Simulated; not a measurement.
# Transmission past a defect: V wire along [100], 3 atoms a period, Co in place of one V

Wanted: the relaxed defect and the transmission past it, beside the channels of the perfect wire.

Method: DFT PBE, plane waves, PAW; relaxation of a wire's period, in the first sound run; inputs show where later runs differ.

This is a report of a sequence of runs, with most program output left out.

## 1. The starting structure

The cell holds 3 atoms: 3 V. Its edges and angles: a = 9.790 Å, b = 8.295 Å, c = 2.990 Å, α = 90.0°, β = 90.0°, γ = 90.0°. Vacuum lies along a and b. The structure's axis is c.

As a file:

```cif
data_structure
_symmetry_space_group_name_H-M 'P 1'
_symmetry_Int_Tables_number 1
_cell_length_a 9.7900
_cell_length_b 8.2950
_cell_length_c 2.9900
_cell_angle_alpha 90.000
_cell_angle_beta 90.000
_cell_angle_gamma 90.000
_cell_volume 242.81
loop_
_atom_site_label
_atom_site_type_symbol
_atom_site_fract_x
_atom_site_fract_y
_atom_site_fract_z
_atom_site_occupancy
V1 V 0.50000 0.40989 0.00000 1
V2 V 0.34729 0.59011 0.50000 1
V3 V 0.65271 0.59011 0.50000 1
```

## 2. Relaxing the period

Band widths follow the bond lengths, so the wire is relaxed first. The atoms and the third cell vector are free; the box across stays fixed as vacuum. Moments are seeded so that a magnetic state can form if it lies lower. A Fermi-Dirac smearing is set since the result may be a metal. The pressure printed is a third of the stress's trace over the whole box, vacuum included; only the stress along the axis is relaxed.

The input, input.yaml:

```yaml
crystal:
  lattice:
    - [9.79, 0.0, 0.0]
    - [0.0, 8.295, 0.0]
    - [0.0, 0.0, 2.99]
  atoms:
    - { symbol: V, position: [0.5, 0.409885473, 0.0], spin: 2.4 }
    - { symbol: V, position: [0.347293156, 0.590114527, 0.5], spin: 2.4 }
    - { symbol: V, position: [0.652706844, 0.590114527, 0.5], spin: 2.4 }
magnetization:
  spin_polarized: true
kpoints:
  mp_grid: { grid: [1, 1, 27] }
scf:
  occupations: { method: fermi_dirac, width: 0.05 }
hamiltonian:
  xc: pbe
relax:
  cell: { fix: [a, b, alpha, beta, gamma] }
  max_steps: 60
```

The run is started by

```bash
> dft run input.yaml --threads 8 --pin off --max-ram 16384MiB --backend cpu --events-out ev --progress --plain --runs-dir out
```

It took 35 s on 8 threads of Arm Neoverse V2, shared host; peak memory 0.72 GiB.

The steps of the relaxation:

```
step  energy less that of the first step (eV)  largest force component (eV/Å)  pressure (GPa)  volume (Å³)
   1                                   0.0000                          1.4673           -2.73       242.81
   2                                  -0.5946                          0.6366           -1.47       236.13
   3                                  -0.6929                          1.1608            0.27       224.30
   4                                  -0.8752                          1.3657            2.26       215.91
   5                                  -1.0118                          0.6564           -0.36       223.20
   6                                  -1.0401                          0.2633           -0.01       231.69
   7                                  -1.0505                          0.0328           -0.07       228.39
   8                                  -1.0506                          0.0068           -0.03       228.18
  9*                                  -1.0493                          0.0060           -0.02       228.18
```

Relaxation steps marked * repeat the geometry before them on a plane-wave basis chosen anew for their cell, so energy and pressure can jump there.

The run keeps the 4 symmetry operations that it works with, so distortions that break them were not tested.

```
cell as run  before  after  change
      c (Å)   2.990  2.810  -6.0 %
```

The atoms that moved most (Å, along periodic axes as changes of fractional coordinates times the final cell, across vacuum about the mean position):

```
atom      dx      dy     dz  length
  V2   0.449   0.028  0.000   0.449
  V3  -0.449   0.028  0.000   0.449
  V1   0.000  -0.056  0.000   0.056
```

The relaxed structure:

```xyz
3
Lattice="9.7900 0.0000 0.0000 0.0000 8.2950 0.0000 0.0000 0.0000 2.8098" Properties=species:S:1:pos:R:3
V     4.8950    3.3436    0.0000
V     3.8486    4.9232    1.4049
V     5.9414    4.9232    1.4049
```

Numbers from this step:

- energy at zero smearing: -8730.7887 eV
- cell length along the wire: 2.810 Å

The cell's length comes to 2.810 Å with no moment.

## 3. The wire at its relaxed period

This step: DFT PBE, plane waves, PAW; channels and complex bands of a perfect wire.

At the relaxed period the Bloch states of the perfect wire are found at each energy: those that move forward count the open channels, and those that decay describe how a disturbance dies away inside the wire itself. An energy step of 0.05 eV is too coarse for the program's thermal average, and saves time.

The input, input.yaml:

```yaml
crystal:
  lattice:
    - [9.79, 0.0, 0.0]
    - [0.0, 8.295, 0.0]
    - [0.0, 0.0, 2.8098038235]
  atoms:
    - { symbol: V, position: [0.5, 0.403087398, 0.0] }
    - { symbol: V, position: [0.393113622, 0.593513564, 0.5] }
    - { symbol: V, position: [0.606886378, 0.593513564, 0.5] }
kpoints:
  mp_grid: { grid: [1, 1, 29] }
scf:
  occupations: { method: fermi_dirac, width: 0.05 }
hamiltonian:
  xc: pbe
output:
  transmission:
    e_range: [-1.5, 1.5]
    de: 0.05
    kmesh: [1, 1]
    reduced_basis: true
    leads: [[0, 0]]
basis:
  ecutwfc: "340 eV"
```

Run time: 13 s. Hardware: 8 threads; peak memory 1.2 GiB; 74 s of CPU time.

Numbers from this step:

```
energy at zero smearing                                  : -8730.7249 eV
channels at the energy nearest the Fermi level, one spin : 3
band gap                                                 : 0 eV
```

The open channels of the lead, one spin by energy, zero at the Fermi level:

```
energy (eV)  open channels of the lead, one spin
      -1.50                                    2
      -1.40                                    2
      -1.30                                    4
      -1.20                                    6
      -1.10                                    4
      -1.00                                    5
      -0.90                                    4
      -0.80                                    3
      -0.65                                    3
      -0.55                                    3
      -0.45                                    4
      -0.35                                    4
      -0.25                                    4
      -0.15                                    4
      -0.05                                    4
       0.00                                    3
       0.05                                    3
       0.15                                    1
       0.25                                    1
       0.35                                    1
       0.45                                    1
       0.55                                    5
       0.65                                    4
       0.80                                    3
       0.90                                    3
       1.00                                    4
       1.10                                    3
       1.20                                    4
       1.30                                    4
       1.40                                    4
       1.50                                    4
```

The slowest values at each energy, most degenerate partners merged, listed up to 1.5 1/Å. The Im kz of the slowest decaying states by energy, zero at the Fermi level:

```
energy (eV)  decay 1 (Å⁻¹)  decay 2 (Å⁻¹)  decay 3 (Å⁻¹)  decay 4 (Å⁻¹)
      -1.50          0.148          0.179          0.325          0.386
      -1.40         0.0723          0.271          0.284          0.319
      -1.25         0.0885          0.250          0.337          0.471
      -1.15         0.0909          0.199          0.351          0.392
      -1.00          0.158          0.189          0.355          0.785
      -0.90         0.0477          0.169          0.349          0.764
      -0.80         0.0541          0.130          0.167          0.337
      -0.65          0.105          0.145          0.193          0.319
      -0.55         0.0140          0.168          0.214          0.321
      -0.40          0.185          0.233          0.328          0.332
      -0.30          0.187          0.238          0.337          0.438
      -0.20          0.182          0.239          0.338          0.518
      -0.05          0.159          0.233          0.334          0.545
       0.00         0.0552          0.143          0.228          0.330
       0.05            0.1          0.111          0.223          0.326
       0.20         0.0747          0.129          0.150          0.196
       0.30          0.124          0.133          0.147          0.166
       0.40          0.105          0.115          0.117          0.157
       0.55          0.176          0.193          0.218          0.318
       0.65         0.0302          0.165          0.190          0.212
       0.80         0.0367         0.0578          0.182          0.189
       0.90         0.0578          0.139          0.150          0.163
       1.00         0.0966          0.174          0.189          0.259
       1.15         0.0542          0.145          0.218          0.275
       1.25         0.0681          0.223          0.284          0.309
       1.40          0.112          0.206          0.296          0.374
       1.50          0.134          0.144          0.301          0.348
```

At the computed energy nearest the Fermi level there are 3 channels a spin.

## 4. Relaxation of the scattering region

This step: DFT PBE, plane waves, PAW; relaxation of a junction in a wire, ends held.

System of this step: V wire along [100], 3 atoms a period, Co in place of one V. The cell holds 27 atoms: 26 V and 1 Co. Its edges and angles: a = 9.790 Å, b = 8.295 Å, c = 25.288 Å, α = 90.0°, β = 90.0°, γ = 90.0°. Regions: held atoms, 18 atoms (18 V); free atoms, 9 atoms (8 V and 1 Co). Vacuum lies along a and b. The structure's axis is c.

9 atoms at the defect are free to relax, while 18 stay where the perfect wire has them, so that the ends still repeat as a lead. The cutoff is set under the files' recommended one to save time.

The input, input.yaml:

```yaml
crystal:
  lattice:
    - [9.79, 0.0, 0.0]
    - [0.0, 8.295, 0.0]
    - [0.0, 0.0, 25.2882344114]
  atoms:
    - { symbol: V, position: [0.5, 0.403087398, 0.0] }
    - { symbol: V, position: [0.393113622, 0.593513564, 0.055555556] }
    - { symbol: V, position: [0.606886378, 0.593513564, 0.055555556] }
    - { symbol: V, position: [0.5, 0.403087398, 0.111111111] }
    - { symbol: V, position: [0.393113622, 0.593513564, 0.166666667] }
    - { symbol: V, position: [0.606886378, 0.593513564, 0.166666667] }
    - { symbol: V, position: [0.5, 0.403087398, 0.222222222] }
    - { symbol: V, position: [0.393113622, 0.593513564, 0.277777778] }
[... 15 atom lines left out ...]
    - { symbol: V, position: [0.606886378, 0.593513564, 0.833333333] }
    - { symbol: V, position: [0.5, 0.403087398, 0.888888889] }
    - { symbol: V, position: [0.393113622, 0.593513564, 0.944444444] }
    - { symbol: V, position: [0.606886378, 0.593513564, 0.944444444] }
magnetization:
  spin_polarized: true
kpoints:
  mp_grid: { grid: [1, 1, 1] }
scf:
  occupations: { method: fermi_dirac, width: 0.1 }
hamiltonian:
  xc: pbe
relax:
  constraints:
    - { sites: [0, 1, 2, 3, 4, 5, 6, 7, 8, 18, 19, 20, 21, 22, 23, 24, 25, 26] }
  f_tol: 0.07
  max_steps: 30
basis:
  ecutwfc: "340 eV"
```

Elapsed: 68 s, on 8 threads; peak memory 2.2 GiB; 8.5 min of CPU time.

The steps of the relaxation:

```
step  energy less that of the first step (eV)  largest force component (eV/Å)
   1                                   0.0000                          0.5674
   2                                  -0.0779                          0.3641
   3                                  -0.1509                          0.0875
   4                                  -0.1714                          0.1124
   5                                  -0.1756                          0.0863
   6                                  -0.1798                          0.0661
```

The atoms that moved most (Å):

```
atom      dx     dy      dz  length
Co13   0.000  0.545   0.016   0.546
 V15  -0.049  0.473   0.119   0.490
 V14   0.049  0.473   0.119   0.490
 V12  -0.050  0.458  -0.099   0.471
 V11   0.050  0.458  -0.099   0.471
 V16   0.000  0.210  -0.140   0.253
 V10   0.000  0.179   0.167   0.245
 V17  -0.006  0.026   0.037   0.046
```

Final coordinates:

```cif
data_structure
_symmetry_space_group_name_H-M 'P 1'
_symmetry_Int_Tables_number 1
_cell_length_a 9.7900
_cell_length_b 8.2950
_cell_length_c 25.2882
_cell_angle_alpha 90.000
_cell_angle_beta 90.000
_cell_angle_gamma 90.000
_cell_volume 2053.61
loop_
_atom_site_label
_atom_site_type_symbol
_atom_site_fract_x
_atom_site_fract_y
_atom_site_fract_z
_atom_site_occupancy
V1 V 0.50000 0.40309 0.00000 1
V2 V 0.39311 0.59351 0.05556 1
V3 V 0.60689 0.59351 0.05556 1
V4 V 0.50000 0.40309 0.11111 1
V5 V 0.39311 0.59351 0.16667 1
V6 V 0.60689 0.59351 0.16667 1
V7 V 0.50000 0.40309 0.22222 1
V8 V 0.39311 0.59351 0.27778 1
V9 V 0.60689 0.59351 0.27778 1
V10 V 0.50000 0.42469 0.33993 1
V11 V 0.39820 0.64867 0.38496 1
V12 V 0.60180 0.64867 0.38496 1
Co13 Co 0.50000 0.46885 0.44508 1
V14 V 0.39812 0.65049 0.50470 1
V15 V 0.60188 0.65049 0.50470 1
V16 V 0.50000 0.42844 0.55003 1
V17 V 0.39252 0.59659 0.61259 1
V18 V 0.60748 0.59659 0.61259 1
V19 V 0.50000 0.40309 0.66667 1
V20 V 0.39311 0.59351 0.72222 1
V21 V 0.60689 0.59351 0.72222 1
V22 V 0.50000 0.40309 0.77778 1
V23 V 0.39311 0.59351 0.83333 1
V24 V 0.60689 0.59351 0.83333 1
V25 V 0.50000 0.40309 0.88889 1
V26 V 0.39311 0.59351 0.94444 1
V27 V 0.60689 0.59351 0.94444 1
```

This step gave:

```yaml
energy_at_zero_smearing: -80790.4020 eV
total_moment: 2.172 μB
absolute_moment: 2.790 μB
```

Site moment by element, in μB:

```
element  atoms  mean  spread (r.m.s.)  least  largest
      V     26  0.02             0.04  -0.03     0.12
     Co      1  1.13             0.00   1.13     1.13
```

The atoms farthest from the mean of their element:

```
atom        x, y, z (Å)  site moment (μB)
 V12   5.89, 5.38, 9.73              0.12
 V11   3.90, 5.38, 9.73              0.12
 V14  3.90, 5.40, 12.76              0.12
 V15  5.89, 5.40, 12.76              0.12
  V7   4.89, 3.34, 5.62             -0.03
 V19  4.89, 3.34, 16.86             -0.03
 V22  4.89, 3.34, 19.67             -0.02
  V4   4.89, 3.34, 2.81             -0.02
```

The largest force component on a free atom ends at 0.066 eV/Å, under the limit of 0.07. Co ends nearest to V at 2.35 Å, V at 2.35 Å, V at 2.35 Å, V at 2.35 Å, V at 2.68 Å and V at 2.68 Å; its sphere holds +1.13 μB. 4 atoms of the wire itself, hydrogen apart, moved by over 0.45 Å, up to 0.49 Å.

(Continued in part 2 of 2.)

[Logs are printed without paths, hosts, clocks, repeated set-up lines and the standing remarks that a program may print on its own settings, such as how far it seeks lower states.]

[Hosts, paths, dates, database ids (printed as entryN), source tags and the programs' standing remarks are cut or masked in the printed files.]
